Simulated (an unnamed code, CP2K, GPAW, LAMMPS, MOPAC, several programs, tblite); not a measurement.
# Many methods on one cell: Li2ICl (ordering on rocksalt)

An ordered 4-atom cell of Li2ICl on the rocksalt lattice (R-3m), relaxed with r2SCAN in the unnamed code, was computed with several methods. It is trigonal, R-3m (No. 166); conventional cell a = 3.982 Å, c = 19.273 Å, 22.06 Å³ an atom. Around Cl lie 6 Li at 2.70 Å; around I lie 6 Li at 2.92 Å; around Li lie 3 Cl at 2.70 Å and 3 I at 2.92 Å. Simulation only: spin-unpolarised, and no claim that this is the phase found in nature.

```xyz
4
Lattice="1.9911 1.1496 6.4242 -1.9911 1.1496 6.4242 0.0000 -2.2992 6.4242" Properties=species:S:1:pos:R:3 pbc="T T T"
Cl    1.9911    1.1496    6.4242
I     0.0000    0.0000    9.6363
Li    0.0000    0.0000    5.0155
Li    0.0000    0.0000   14.2572
```

Gaps and times are for a single point on this cell; volume and bulk modulus come from each method's own relaxation or energy curve at fixed shape, which is too stiff where a cell has free coordinates or axes. Times are rough, from shared hosts (Arm Neoverse V1), and each method has its own mesh and cell size. A double dagger marks a value from a curve with shape and coordinates held. A star marks a curve whose lowest point is an end point. PM6 (MOPAC), PM7 (MOPAC), GFN1-xTB (tblite), GFN2-xTB (tblite) treat a cluster of cells at its zone centre, which samples few k points: where these miss a band edge, the gap comes out too large for that reason alone. Gaps from k meshes are read at a limited set of points (mesh, symmetry points, PBE's band edges), so each method's own least gap may be somewhat smaller. Force fields have no electrons; where one was fitted to this phase, its volume and modulus reflect the fit. xTB and the PM methods were fitted mostly to molecules, and can miss a solid's gap by electronvolts. Minimal bases can be far off for gaps. GLLB-SC's gap includes the derivative discontinuity. d marks a direct gap, i an indirect one (no mark: not told apart), a dash a value that wasn't computed or didn't pass its checks.

| method | kind | gap (eV) | own volume (Å³/atom) | bulk modulus (GPa) | atoms computed | processor time |
| --- | --- | --- | --- | --- | --- | --- |
| ffield.eim (LAMMPS) | force field | – | – | – | 4 | – |
| light PBE (260 eV, its own mesh) | light plane-wave | 3.39 d | – | – | 4 | 1.4 s |
| PBE/single zeta (GPAW) | small basis | 3.23 d | – | – | 4 | – |
| GFN1-xTB (tblite) | tight binding | 1.45 | 21.76‡ | 39‡ | 108 | – |
| PBE | semilocal | 3.40 d | 22.25 | 24‡ | 4 | 8.5 s |
| PM7 (MOPAC) | semi-empirical | 11.04 | – | – | 108 | – |
| GFN2-xTB (tblite) | tight binding | 4.52 | 24.44*‡ | – | 108 | – |
| PM6 (MOPAC) | semi-empirical | 8.62 | – | – | 108 | – |
| r2SCAN | semilocal | 4.06 d | 22.06 | 26‡ | 4 | 20 s |
| PBE/SZV (CP2K) | small basis | 3.65 d | – | – | 4 | – |
| PBE/DZVP (CP2K) | small basis | 3.40 d | 22.49‡ | 24‡ | 4 | – |
| GLLB-SC (GPAW) | model potential | 6.10 | – | – | 4 | – |

Against r2SCAN (4.06 eV) the nearest gap at the points sampled is that of PBE/SZV (CP2K) (-0.41 eV) and the farthest that of PM7 (MOPAC) (+6.97 eV). r2SCAN is only a yardstick of convenience: semilocal gaps usually lie below measured ones, which GLLB-SC and hybrids aim to mend.

Volumes against r2SCAN's: PBE +0.9 %.

No spin-orbit coupling is included; it can move band edges with weight on the heavy atoms by tenths of an eV.
